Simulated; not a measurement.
# BaO (CsCl-type structure)

Level of theory: DFT, PBEsol, scalar-relativistic, no spin polarisation; plane waves to 420 eV with PAW datasets, Γ-centred 10×10×10 mesh, 0.05 eV Gaussian smearing; PAW files: the program's generated set soft_2.

```
Ba O
1.0
     3.27564    0.00000    0.00000
     0.00000    3.27564    0.00000
     0.00000    0.00000    3.27564
Ba O
1 1
Direct
  0.00000 0.00000 0.00000
  0.50000 0.50000 0.50000
```

This is a trial structure: the heavier alkaline earths' oxides and chalcogenides take the rock-salt structure.

The cell above was scaled in volume, its shape and atoms being fixed by the lattice's symmetry. Energies are counted from the cell above.

| V (Å³/atom) | ΔE (meV/atom) | P (GPa) | gap on the mesh (eV) |
| --- | --- | --- | --- |
| 16.87 | 8.4 | 4.0 | 1.71 |
| 17.22 | 2.0 | 1.9 | 1.73 |
| 17.57 | 0.0 | 0.0 | 1.75 |
| 17.93 | 1.9 | -1.7 | 1.77 |
| 18.28 | 7.2 | -3.2 | 1.79 |

(1) What do the points give for the equilibrium volume, the bulk modulus and its pressure derivative (third-order Birch–Murnaghan)?

Answer:

(1) V0 = 17.57 Å³/atom, B0 = 88 GPa, B0′ = 4.8.

B0·V0 = 88.4 GPa × 17.57 Å³ = 9.70 eV/atom sets the scale: near the minimum ΔE ≈ ½ B0 V0 x², with x = V/V0 − 1, and a pressure of 0.9 GPa squeezes the volume by about 1 %. At the ends of the curve: x = −4.0 % predicts 7.8 meV/atom and the run gives 8.4; x = +4.0 % predicts 7.8 meV/atom and the run gives 7.2. The lopsidedness is anharmonic: atoms resist being pushed together more than being pulled apart.

Kohn–Sham gaps of semilocal functionals lie under measured ones, often by a third or more. These numbers lack spin–orbit coupling.

Timing: 5 of the runs behind this (PBEsol single point; inputs of 2 atoms) took 0.92 to 2.9 s of wall time each (median 0.93 s), on 4 threads (processor not recorded). The program was a development build.
